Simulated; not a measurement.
**Formation energy of ZrB2 (AlB2-type structure)**

Method: PBE, scalar-relativistic; no spin polarisation; PAW, 420 eV, Γ-centred 12×12×10 mesh, 0.05 eV Gaussian smearing; PAW files: the program's generated set soft_2.

The start was a prototype's sites filled with these elements; the Crystallography Open Database holds the compound in this structure.

The structure is hexagonal, space group P6/mmm (No. 191). Conventional cell: a = 3.171 Å, b = 3.171 Å, c = 3.543 Å, α = 90.00°, β = 90.00°, γ = 120.00°. Zr (site symmetry 6/mmm) is surrounded by 12 B at 2.55 Å. Around B (site symmetry -6m2) lie 3 B at 1.83 Å. (Neighbours are counted to 15 % beyond the shortest distance.)

The elements were computed in their standard states with the same datasets, cutoff and functional. Absolute energies hang on the potentials; compare differences alone.

Energy of the relaxed cell (3 atoms, smearing extrapolated to zero): -4498.722 eV. Elements, in eV/atom: Zr -4183.837, B -155.914.

Q: What is the formation energy?

A: [-4498.722 − (1 × -4183.837 + 2 × -155.914)] / 3 = -1.02 eV/atom, or -98 kJ per mole of atoms.

The value is for 0 K, without zero-point energy. A negative value shows stability against the elements alone, not against other compounds or structures.

Timing: the PBE single point behind this (3 atoms in its input) took 20 s of wall time on 2 threads of Arm Neoverse N1, with a peak memory of 0.37 GiB. Launch command: `dft run input.yaml --threads 2 --pin off --max-ram 2662MiB --backend cpu --events-out ev --progress --plain --runs-dir out`. The host was shared with other jobs. The program was a development build.
